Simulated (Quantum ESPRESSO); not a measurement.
# HfGe (Pm-3m) in Quantum ESPRESSO: notebook

The runs below take HfGe through phonons, with PBEsol, RPBE.

Program: Quantum ESPRESSO 7.5. These are calculated values, not measurements. Logs are shortened: lines on timing, memory, paths and dates and some standing lists are left out, and cuts for length are marked.

## Step 1: The crystal as given

Symmetry: Pm-3m, No. 221, cubic system. Conventional cell: a = 3.596 Å, b = 3.596 Å, c = 3.596 Å, α = 90.00°, β = 90.00°, γ = 90.00°. Hf (site symmetry m-3m) is surrounded by 8 Ge at 3.11 Å. Ge (site symmetry m-3m) has 8 Hf at 3.11 Å as nearest neighbours.

The cell was built by a generator and needn't be a form met in nature.

## Step 2: Phonons, PBEsol

pw.in

```
&CONTROL
  calculation = 'scf'
  prefix = 'pwscf'
  outdir = './tmp'
  pseudo_dir = './pseudo'
  tprnfor = .true.
  tstress = .true.
  disk_io = 'low'
/
&SYSTEM
  ibrav = 0
  nat = 2
  ntyp = 2
  ecutwfc = 45
  ecutrho = 360
  nbnd = 20
  occupations = 'smearing'
  smearing = 'mv'
  degauss = 0.01469973
/
&ELECTRONS
  conv_thr = 4d-10
  electron_maxstep = 120
  mixing_beta = 0.5
/
ATOMIC_SPECIES
Hf   178.4900 hf_pbesol_v1.uspp.F.UPF
Ge    72.6300 ge_pbesol_v1.4.uspp.F.UPF
CELL_PARAMETERS angstrom
   3.5957693100    0.0000000000    0.0000000000
   0.0000000000    3.5957693100    0.0000000000
   0.0000000000    0.0000000000    3.5957693100
ATOMIC_POSITIONS crystal
Hf     0.0000000000    0.0000000000    0.0000000000
Ge     0.5000000000    0.5000000000    0.5000000000
K_POINTS automatic
5 5 5 0 0 0
```

relax.in

```
&CONTROL
  calculation = 'vc-relax'
  prefix = 'pwscf'
  outdir = './tmp'
  pseudo_dir = './pseudo'
  tprnfor = .true.
  tstress = .true.
  disk_io = 'low'
  nstep = 40
  forc_conv_thr = 0.0001
  etot_conv_thr = 1d-06
/
&SYSTEM
  ibrav = 0
  nat = 2
  ntyp = 2
  ecutwfc = 45
  ecutrho = 360
  nbnd = 20
  occupations = 'smearing'
  smearing = 'mv'
  degauss = 0.01469973
/
&ELECTRONS
  conv_thr = 4d-10
  electron_maxstep = 120
  mixing_beta = 0.5
/
&IONS
  ion_dynamics = 'bfgs'
/
&CELL
  cell_dynamics = 'bfgs'
  press = 0
  press_conv_thr = 0.2
/
ATOMIC_SPECIES
Hf   178.4900 hf_pbesol_v1.uspp.F.UPF
Ge    72.6300 ge_pbesol_v1.4.uspp.F.UPF
CELL_PARAMETERS angstrom
   3.5957693100    0.0000000000    0.0000000000
   0.0000000000    3.5957693100    0.0000000000
   0.0000000000    0.0000000000    3.5957693100
ATOMIC_POSITIONS crystal
Hf     0.0000000000    0.0000000000    0.0000000000
Ge     0.5000000000    0.5000000000    0.5000000000
K_POINTS automatic
5 5 5 0 0 0
```

scf2.in

```
&CONTROL
  calculation = 'scf'
  prefix = 'pwscf'
  outdir = './tmp'
  pseudo_dir = './pseudo'
  tprnfor = .true.
  tstress = .true.
  disk_io = 'low'
/
&SYSTEM
  ibrav = 0
  nat = 2
  ntyp = 2
  ecutwfc = 45
  ecutrho = 360
  nbnd = 20
  occupations = 'smearing'
  smearing = 'mv'
  degauss = 0.01469973
/
&ELECTRONS
  conv_thr = 1d-13
  electron_maxstep = 120
  mixing_beta = 0.5
  startingpot = 'file'
  startingwfc = 'file'
/
ATOMIC_SPECIES
Hf   178.4900 hf_pbesol_v1.uspp.F.UPF
Ge    72.6300 ge_pbesol_v1.4.uspp.F.UPF
CELL_PARAMETERS angstrom
   3.3116784771    0.0000000000    0.0000000000
   0.0000000000    3.3116784771    0.0000000000
   0.0000000000    0.0000000000    3.3116784771
ATOMIC_POSITIONS crystal
Hf     0.0000000000    0.0000000000    0.0000000000
Ge     0.5000000000    0.5000000000    0.5000000000
K_POINTS automatic
5 5 5 0 0 0
```

ph.in

```
phonons of HfGe
&INPUTPH
  prefix = 'pwscf'
  outdir = './tmp'
  tr2_ph = 1d-18
  fildyn = 'dyn'
  niter_ph = 90
  alpha_mix(1) = 0.4
/
0.0000000000 0.0000000000 0.0000000000
```

dynmat.in

```
&INPUT
  fildyn = 'dyn'
  asr = 'crystal'
  filout = 'dynmat.disp'
  fileig = 'dynmat.eig'
/
```

Potentials or basis: GBRV 1.5 PBEsol.

On the command line:

```console
> OMP_NUM_THREADS=1 pw.x -in pw.in > pw.out
> OMP_NUM_THREADS=1 pw.x -in relax.in > relax.out
> OMP_NUM_THREADS=1 pw.x -in scf2.in > scf2.out
> OMP_NUM_THREADS=1 ph.x -in ph.in > ph.out
> OMP_NUM_THREADS=1 dynmat.x -in dynmat.in > dynmat.out
```

pw.out:

```text
This program is part of the open-source Quantum ESPRESSO suite
     for quantum simulation of materials; please cite
[... 9 lines left out ...]
     --------------------
     sticks:   dense  smooth     PW     G-vecs:    dense   smooth      PW
     Sum        1321     665    193                36257    12893    2103

     Using Slab Decomposition

     bravais-lattice index     =            0
     lattice parameter (alat)  =       6.7950  a.u.
     unit-cell volume          =     313.7416 (a.u.)^3
     number of atoms/cell      =            2
     number of atomic types    =            2
     number of electrons       =        26.00
     number of Kohn-Sham states=           20
     kinetic-energy cutoff     =      45.0000  Ry
     charge density cutoff     =     360.0000  Ry
     scf convergence threshold =      4.0E-10
     mixing beta               =       0.5000
     number of iterations used =            8  plain     mixing
     Exchange-correlation= SLA  PW   PSX  PSC
                           (   1   4  10   8   0   0   0)

     celldm(1)=   6.795019  celldm(2)=   0.000000  celldm(3)=   0.000000
     celldm(4)=   0.000000  celldm(5)=   0.000000  celldm(6)=   0.000000

     crystal axes: (cart. coord. in units of alat)
               a(1) = (   1.000000   0.000000   0.000000 )
               a(2) = (   0.000000   1.000000   0.000000 )
               a(3) = (   0.000000   0.000000   1.000000 )

     reciprocal axes: (cart. coord. in units 2 pi/alat)
               b(1) = (  1.000000  0.000000  0.000000 )
               b(2) = (  0.000000  1.000000  0.000000 )
               b(3) = (  0.000000  0.000000  1.000000 )

     PseudoPot. # 1 for Hf read from file:
     hf_pbesol_v1.uspp.F.UPF
     Pseudo is Ultrasoft + core correction, Zval = 12.0
     Generated by new atomic code, or converted to UPF format
     Using radial grid of  921 points,  8 beta functions with:
                l(1) =   0
                l(2) =   0
                l(3) =   0
                l(4) =   1
                l(5) =   1
                l(6) =   2
                l(7) =   2
                l(8) =   3
     Q(r) pseudized with  6 coefficients,  rinner =    1.200   1.200   1.200
                                                       1.200   1.200   1.200
                                                       1.200

     PseudoPot. # 2 for Ge read from file:
     ge_pbesol_v1.4.uspp.F.UPF
     Pseudo is Ultrasoft + core correction, Zval = 14.0
     Generated by new atomic code, or converted to UPF format
     Using radial grid of  873 points,  6 beta functions with:
                l(1) =   0
                l(2) =   0
                l(3) =   1
                l(4) =   1
                l(5) =   2
                l(6) =   2
     Q(r) pseudized with  8 coefficients,  rinner =    1.400   1.400   1.400
                                                       1.400   1.400

     atomic species   valence    mass     pseudopotential
     Hf               12.00   178.49000     Hf( 1.00)
     Ge               14.00    72.63000     Ge( 1.00)

     48 Sym. Ops., with inversion, found

   Cartesian axes

     site n.     atom                  positions (alat units)
         1        Hf     tau(   1) = (   0.0000000   0.0000000   0.0000000  )
         2        Ge     tau(   2) = (   0.5000000   0.5000000   0.5000000  )

     number of k points=    10  Marzari-Vanderbilt smearing, width (Ry)=  0.0147
                       cart. coord. in units 2pi/alat
        k(    1) = (   0.0000000   0.0000000   0.0000000), wk =   0.0160000
        k(    2) = (   0.0000000   0.0000000   0.2000000), wk =   0.0960000
        k(    3) = (   0.0000000   0.0000000   0.4000000), wk =   0.0960000
        k(    4) = (   0.0000000   0.2000000   0.2000000), wk =   0.1920000
        k(    5) = (   0.0000000   0.2000000   0.4000000), wk =   0.3840000
        k(    6) = (   0.0000000   0.4000000   0.4000000), wk =   0.1920000
        k(    7) = (   0.2000000   0.2000000   0.2000000), wk =   0.1280000
        k(    8) = (   0.2000000   0.2000000   0.4000000), wk =   0.3840000
        k(    9) = (   0.2000000   0.4000000   0.4000000), wk =   0.3840000
        k(   10) = (   0.4000000   0.4000000   0.4000000), wk =   0.1280000

     Dense  grid:    36257 G-vectors     FFT dimensions: (  45,  45,  45)

     Smooth grid:    12893 G-vectors     FFT dimensions: (  30,  30,  30)

     Check: negative core charge=   -0.000002

     Initial potential from superposition of free atoms

     starting charge      23.9992, renormalised to      26.0000

     negative rho (up, down):  1.165E-01 0.000E+00
     Starting wfcs are   22 randomized atomic wfcs

     Self-consistent Calculation

     iteration #  1     ecut=    45.00 Ry     beta= 0.50
     Davidson diagonalization with overlap
     ethr =  1.00E-02,  avg # of iterations =  3.1

     negative rho (up, down):  1.110E-01 0.000E+00

     total energy              =    -370.50146618 Ry
     estimated scf accuracy    <       4.09429512 Ry

     iteration #  2     ecut=    45.00 Ry     beta= 0.50
     Davidson diagonalization with overlap
     ethr =  1.00E-02,  avg # of iterations =  2.0

     negative rho (up, down):  1.114E-01 0.000E+00

     total energy              =    -371.63590624 Ry
     estimated scf accuracy    <       0.31074767 Ry

     iteration #  3     ecut=    45.00 Ry     beta= 0.50
     Davidson diagonalization with overlap
     ethr =  1.20E-03,  avg # of iterations =  2.5

     negative rho (up, down):  1.118E-01 0.000E+00

     total energy              =    -371.71364433 Ry
     estimated scf accuracy    <       0.06526568 Ry

     iteration #  4     ecut=    45.00 Ry     beta= 0.50
     Davidson diagonalization with overlap
     ethr =  2.51E-04,  avg # of iterations =  1.8

     negative rho (up, down):  1.127E-01 0.000E+00

     total energy              =    -371.72137379 Ry
     estimated scf accuracy    <       0.00383719 Ry

     iteration #  5     ecut=    45.00 Ry     beta= 0.50
     Davidson diagonalization with overlap
     ethr =  1.48E-05,  avg # of iterations =  2.8

     negative rho (up, down):  1.128E-01 0.000E+00

     total energy              =    -371.72182453 Ry
     estimated scf accuracy    <       0.00009544 Ry

     iteration #  6     ecut=    45.00 Ry     beta= 0.50
     Davidson diagonalization with overlap
     ethr =  3.67E-07,  avg # of iterations =  2.9

     negative rho (up, down):  1.129E-01 0.000E+00

     total energy              =    -371.72184557 Ry
     estimated scf accuracy    <       0.00000869 Ry

     iteration #  7     ecut=    45.00 Ry     beta= 0.50
     Davidson diagonalization with overlap
     ethr =  3.34E-08,  avg # of iterations =  1.9

     negative rho (up, down):  1.129E-01 0.000E+00

     total energy              =    -371.72184606 Ry
     estimated scf accuracy    <       0.00000058 Ry

     iteration #  8     ecut=    45.00 Ry     beta= 0.50
     Davidson diagonalization with overlap
     ethr =  2.24E-09,  avg # of iterations =  2.0

     negative rho (up, down):  1.129E-01 0.000E+00

     total energy              =    -371.72184626 Ry
     estimated scf accuracy    <       0.00000014 Ry

     iteration #  9     ecut=    45.00 Ry     beta= 0.50
     Davidson diagonalization with overlap
     ethr =  5.34E-10,  avg # of iterations =  2.0

     negative rho (up, down):  1.129E-01 0.000E+00

     total energy              =    -371.72184628 Ry
     estimated scf accuracy    <          2.0E-09 Ry

     iteration # 10     ecut=    45.00 Ry     beta= 0.50
     Davidson diagonalization with overlap
     ethr =  7.72E-12,  avg # of iterations =  3.7

     negative rho (up, down):  1.129E-01 0.000E+00

     End of self-consistent calculation

          k = 0.0000 0.0000 0.0000 (  1575 PWs)   bands (ev):

   -51.7231 -20.2207 -20.2207 -20.2207 -13.0273 -13.0273 -13.0217 -13.0217
   -13.0217   0.7996  10.0493  10.0493  12.5432  12.5432  12.5432  13.8236
    13.8565  13.8565  13.8565  21.1282

          k = 0.0000 0.0000 0.2000 (  1595 PWs)   bands (ev):

   -51.7219 -20.2618 -20.2175 -20.2175 -13.0270 -13.0227 -13.0227 -13.0215
   -13.0215   1.2677   8.6395  10.2584  11.6320  11.6320  12.0736  13.9344
    15.1144  15.1144  16.0922  19.4553

          k = 0.0000 0.0000 0.4000 (  1610 PWs)   bands (ev):

   -51.7201 -20.3272 -20.2124 -20.2124 -13.0265 -13.0240 -13.0240 -13.0211
   -13.0121   2.4187   6.1088  10.6583  10.8589  10.8589  14.0664  14.1126
    17.0782  17.0782  17.0990  17.7059

          k = 0.0000 0.2000 0.2000 (  1590 PWs)   bands (ev):

   -51.7208 -20.2591 -20.2565 -20.2142 -13.0243 -13.0240 -13.0234 -13.0220
   -13.0185   1.6888   8.6122   9.2889  11.0837  11.5606  13.3061  13.5439
    13.6374  16.0467  18.1131  20.0909

          k = 0.0000 0.2000 0.4000 (  1605 PWs)   bands (ev):

   -51.7190 -20.3223 -20.2515 -20.2088 -13.0268 -13.0249 -13.0228 -13.0228
   -13.0100   2.6680   6.6106   9.7166  11.0192  11.2140  13.3138  14.2277
    14.8272  16.6584  16.9545  18.6754

          k = 0.0000 0.4000 0.4000 (  1606 PWs)   bands (ev):

   -51.7172 -20.3147 -20.3137 -20.2030 -13.0313 -13.0262 -13.0256 -13.0192
   -13.0043   3.1516   7.6807   8.5576  10.4377  12.0108  12.5637  13.9889
    14.8933  15.1849  15.4928  20.0578

          k = 0.2000 0.2000 0.2000 (  1601 PWs)   bands (ev):

   -51.7197 -20.2561 -20.2529 -20.2529 -13.0245 -13.0242 -13.0242 -13.0183
   -13.0183   2.0726   9.1151   9.3302   9.3302  12.0194  12.0194  14.2216
    15.2286  15.2286  17.7170  21.1612

          k = 0.2000 0.2000 0.4000 (  1588 PWs)   bands (ev):

   -51.7179 -20.3176 -20.2482 -20.2471 -13.0281 -13.0254 -13.0243 -13.0180
   -13.0090   2.9381   7.0959   9.3300  10.6500  11.3991  12.4302  13.7124
    14.9707  16.8340  16.9828  19.3597

          k = 0.2000 0.4000 0.4000 (  1611 PWs)   bands (ev):

   -51.7161 -20.3105 -20.3097 -20.2416 -13.0304 -13.0266 -13.0263 -13.0134
   -13.0042   3.4936   7.9356   8.2955  10.4035  11.2371  12.7433  12.7556
    15.2498  15.7397  17.1391  19.1262

          k = 0.4000 0.4000 0.4000 (  1586 PWs)   bands (ev):

   -51.7143 -20.3038 -20.3032 -20.3032 -13.0289 -13.0273 -13.0273 -13.0040
   -13.0040   4.2854   7.9138   7.9138   8.7474  12.3065  13.0727  13.0727
    16.0815  16.0815  16.9578  18.2083

     the Fermi energy is    11.1404 ev

!    total energy              =    -371.72184628 Ry
     estimated scf accuracy    <          1.2E-10 Ry
     smearing contrib. (-TS)   =      -0.00139502 Ry
     internal energy E=F+TS    =    -371.72045125 Ry

     The total energy is F=E-TS. E is the sum of the following terms:
     one-electron contribution =    -148.65839639 Ry
     hartree contribution      =      91.20273179 Ry
     xc contribution           =    -132.64180781 Ry
     ewald contribution        =    -181.62297884 Ry

     convergence has been achieved in  10 iterations

     negative rho (up, down):  1.129E-01 0.000E+00

     Forces acting on atoms (cartesian axes, Ry/au):

     atom    1 type  1   force =     0.00000000    0.00000000    0.00000000
     atom    2 type  2   force =     0.00000000    0.00000000    0.00000000

     Total force =     0.000000     Total SCF correction =     0.000000

     Computing stress (Cartesian axis) and pressure

     negative rho (up, down):  1.129E-01 0.000E+00
          total   stress  (Ry/bohr**3)                   (kbar)     P=     -189.20
  -0.00128616   0.00000000   0.00000000         -189.20        0.00        0.00
   0.00000000  -0.00128616   0.00000000            0.00     -189.20        0.00
   0.00000000   0.00000000  -0.00128616            0.00        0.00     -189.20

=------------------------------------------------------------------------------=
   JOB DONE.
=------------------------------------------------------------------------------=
```

Run time: 3.6 min. Hardware: 1 thread of Arm Neoverse V1, shared host; peak memory 0.29 GiB.

What came out:

```yaml
Free_energy: -5058.2770 eV
Relaxed_volume: 18.16 Å³/atom
Relaxed_cell: a = 3.312 Å, b = 3.312 Å, c = 3.312 Å, α = 90.00°, β = 90.00°, γ = 90.00°
Space_group_after_relaxing_to_0.05_Å: Pm-3m (No. 221)
Pressure_after_relaxing: -0.2 GPa
Band_gap_on_the_k_mesh: none (metal or under the smearing width)
Highest_phonon_frequency_at_Γ: 142 cm⁻¹
```

Step by step:
```csv
step,energy change (eV),largest force (eV/Å),pressure (GPa),volume (Å³)
1,0.0000,0.0000,-18.92,46.49
2,-0.4566,0.0000,-14.20,42.15
3,-0.7512,0.0000,0.59,36.16
4,-0.7515,0.0000,-0.16,36.36
5,-0.7515,0.0000,0.00,36.32
6,-0.7515,0.0000,0.00,36.32
```

Final structure:
```
Hf Ge
1.0
     3.31168    0.00000    0.00000
     0.00000    3.31168    0.00000
     0.00000    0.00000    3.31168
Hf Ge
1 1
Cartesian
  0.0000 0.0000 0.0000
  1.6558 1.6558 1.6558
```

Levels at points of the mesh, in eV from the Fermi level:
| k point | band 9 | band 10 | band 11 | band 12 | band 13 | band 14 | band 15 | band 16 | band 17 | band 18 |
| --- | --- | --- | --- | --- | --- | --- | --- | --- | --- | --- |
| (0.00, 0.00, 0.00) | -24.12 | -11.71 | -1.58 | -1.58 | 1.97 | 1.97 | 1.97 | 3.72 | 3.72 | 3.72 |

Phonon frequencies in cm⁻¹ (negative: imaginary):
```tsv
q point	frequencies
(0.000, 0.000, 0.000)	-17 -17 -17 142 142 142
```

Optical modes at Γ, degenerate ones joined:
| cm⁻¹ | components | symmetry | active in |
| --- | --- | --- | --- |
| 142 | 3 | T1u | IR |

Caveat: the k mesh is coarse; the mesh is thin for the phonons of a metal; the volume moved by over 15 % at a fixed basis, so the end points are rough. The run has no spin-orbit coupling, so splittings on Hf are missing.

(Continued in part 2 of 2.)
